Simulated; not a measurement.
# Energy ranking of Cs3TlN2 structures

Method: DFT PBE, scalar-relativistic, plane waves, PAW. Settings: cutoff 420 eV, Γ-centred meshes spaced at most about 0.3 Å⁻¹, and about 0.25 Å⁻¹ or finer for metals (2π included), Gaussian smearing. No spin polarisation.

The zero of energy is the elements' standard structures at the same level (N₂ as a molecule); no fitted shifts are applied.

These are static total energies at zero pressure. Only the structures computed here compete, so a lower one can exist. The k mesh leaves some 4 meV/atom of noise in the energy of each metallic cell. These runs have no spin–orbit coupling, which can matter for Tl.

Invented guesses were relaxed alike, and ends that match in structure were merged. ΔE counts from the first row. Coordination counts N atoms around Cs and Tl (those within 1.25 times the shortest such distance or 1.15 times the sum of covalent radii; a plus sign parts nearer from farther groups; the shortest distance is added where it is long for a bond; a slash parts the counts of unlike sites).

```tsv
#	reached from	type and space group	atoms	Å³/atom	coordination	ΔE (meV/atom)	gap on mesh (eV)
1	a relaxed cell, shaken at random and relaxed again	Pm (No. 6)	6	78.0	Cs 4+4 from 5.0 Å/4+4 from 5.1 Å/8 from 5.4 Å, Tl 16 from 6.3 Å	0	0.00
2	random cell	R-3m (No. 166)	6	78.4	Cs 8 from 5.1 Å, Tl 16 from 6.2 Å	3	0.00
3	random cell	P-6m2 (No. 187)	6	62.1	Cs 2+2 from 4.7 Å/3+3 from 4.2 Å, Tl 6+6 from 6.0 Å	5	0.00
4	random cell	C2/m (No. 12)	6	47.5	Cs 2+2/4, Tl 2 from 2.9 Å	18	0.00
5	random cell	P6/mmm (No. 191)	6	86.6	Cs 4+4 from 5.5 Å, Tl 2 from 2.9 Å	126	0.00
```

The first two are tied within the noise. The first: Space group Pm (No. 6), monoclinic, a = 7.778 Å, b = 7.739 Å, c = 7.779 Å, β = 90.1°. Cs on its first site is surrounded by 2 Tl at 3.87 Å; Cs on its second site has 2 Tl at 3.89 Å; Cs on its third site has 2 Tl at 3.89 Å; around Tl lie 6 Cs at 3.87–3.89 Å; around N lies 1 N at 1.11 Å. Its energy over the elements is +0.06 eV/atom. A positive value: parting into the elements would lower its energy. An observed structure of this formula, if there is one, may be missing.

```
Cs Tl N
1.0
     7.77832    0.00000    0.00000
     0.00000    7.73895    0.00000
    -0.01425    0.00000    7.77887
Cs Tl N
3 1 2
Direct
  0.00198 0.50000 0.00058
  0.50425 0.00000 0.00229
  0.00655 0.00000 0.50132
  0.00412 0.00000 0.00133
  0.49166 0.42822 0.49675
  0.49166 0.57178 0.49675
```

The second: Space group R-3m (No. 166), trigonal, a = 10.968 Å, c = 13.541 Å. Cs has 2 Tl at 3.89 Å; around Tl lie 6 Cs at 3.89 Å; N has 1 N at 1.11 Å. Counting N atoms around Cs and Tl, the first has Cs 4+4 from 5.0 Å/4+4 from 5.1 Å/8 from 5.4 Å, Tl 16 from 6.3 Å and the second has Cs 8 from 5.1 Å, Tl 16 from 6.2 Å. The first and the second both hold N–N pairs as short as in free N₂ molecules. Cells relaxed within their symmetry can be saddle points.

```
Cs Tl N
1.0
     5.48387    3.16611    4.51358
    -5.48387    3.16611    4.51358
     0.00000   -6.33223    4.51358
Cs Tl N
3 1 2
Direct
  0.00000 0.50000 0.00000
  0.00000 0.00000 0.50000
  0.50000 0.00000 0.00000
  0.00000 0.00000 0.00000
  0.54085 0.54085 0.54085
  0.45915 0.45915 0.45915
```
